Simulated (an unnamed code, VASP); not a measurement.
# One calculation of Cr, two programs

```
Cr
1.0
     1.96323   -4.33674    0.00000
     1.96323    4.33674    0.00000
     0.00000    0.00000    2.76890
Cr
4
Direct
  0.13088 0.86912 0.99987
  0.63088 0.36912 0.50013
  0.86912 0.13088 0.00013
  0.36912 0.63088 0.49987
```

Alike in both runs: functional r2SCAN; k mesh 6 × 6 × 4; occupations gaussian, width 0.1 eV; no spin polarisation.

The unnamed code relaxed the structure, and its values are those at the end. VASP's run is a single point on that final structure, the one shown.

|  | VASP | unnamed code |
| --- | --- | --- |
| version | VASP 6.6.1 | unnamed code |
| potentials or method | VASP PAW PBE potentials, release 64 (Cr_pv) | scalar-relativistic, plane waves, PAW |
| plane-wave cutoff (eV) | 520 | 500 |
| valence electrons in the cell | 48 | 56 |

The unnamed code gave:

| Item | Value |
| --- | --- |
| gap on the k mesh at the Fermi level (eV) | none |
| pressure (GPa) | 0.2 |
| rms of the force components (eV/Å) | 0.002 |

Task: Estimate VASP's values.

Result: gap on the k mesh at the Fermi level (eV): none; pressure (GPa): 1.0; rms of the force components (eV/Å): 0.013.

A gap of «none» marks a metal or a gap that the smearing closes. The two sets of potentials don't hold the same shells in valence.

Caveats: the k mesh is coarse (spacing up to 0.57 Å⁻¹), so the values aren't converged; the PAW data sets were made with another functional, which shifts forces and pressure a little (VASP); the run has no spin polarisation. Spin polarisation is off, so any magnetic state and its effect on volume and gap are missing.
